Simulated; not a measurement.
# TmGa$_{3}$Hg$_{3}$As$_{2}$N$_{4}$: computed properties

Method: DFT PBE, scalar-relativistic, plane waves, PAW, and for the lanthanide a 4f-in-core norm-conserving potential.

Cutoff 690 eV; k points 10×4×4 on the computed 13-atom cell (Γ-centred); Gaussian smearing, width 0.10 eV; no spin polarisation.

The structure is relaxed at this level of theory with its symmetry kept, and needn't be the ground state of this composition.

```
Tm Ga Hg As N
1.0
     3.36294    0.00346    0.02977
    -0.03551    8.24073    0.05764
    -0.39593   -2.75500    9.58632
Tm Ga Hg As N
1 3 3 2 4
Direct
  0.29569 0.82459 0.68871
  0.28265 0.21088 0.55780
  0.77338 0.85541 0.45033
  0.77789 0.45782 0.49454
  0.61098 0.75306 0.19135
  0.27787 0.25455 0.19021
  0.80920 0.40538 0.86599
  0.29669 0.15454 0.92940
  0.32387 0.68842 0.93740
  0.79019 0.31802 0.62837
  0.78462 0.69664 0.57457
  0.27821 0.97297 0.52953
  0.26913 0.35128 0.40607
```

* Space group: P1 (No. 1)
* Volume per atom: 20.48 Å³
* Kohn–Sham band gap: none (metal)
* Density of states at the Fermi level: 1.5 states/eV per cell
* Orbital (Löwdin) character within 0.5 eV of the Fermi level: As 4p 69 %, N 2p 9 %, unprojected 5 %

Spin-orbit coupling is left out, which matters for the bands of heavy elements.

The cell was found from a structure generator's guess, not taken from experiment. Löwdin shares on free-atom orbitals overweight diffuse shells.

The lanthanide is trivalent by construction, without f bands, f moments or other valences.

Wall-clock times with 13 atoms in the input, where recorded: PBE single point, 3.7 min on 5 threads; PBE cell relaxation (2 runs), 15 to 43 min each on one thread. They ran on Intel Xeon 6975P-C (Granite Rapids). Launch command of the longest: `dft run input.yaml --threads 1 --pin off --max-ram 2816MiB --backend cpu --events-out ev --progress --plain --runs-dir out`. This isn't a like-for-like benchmark. The hosts were shared with other jobs. The program was a development build.
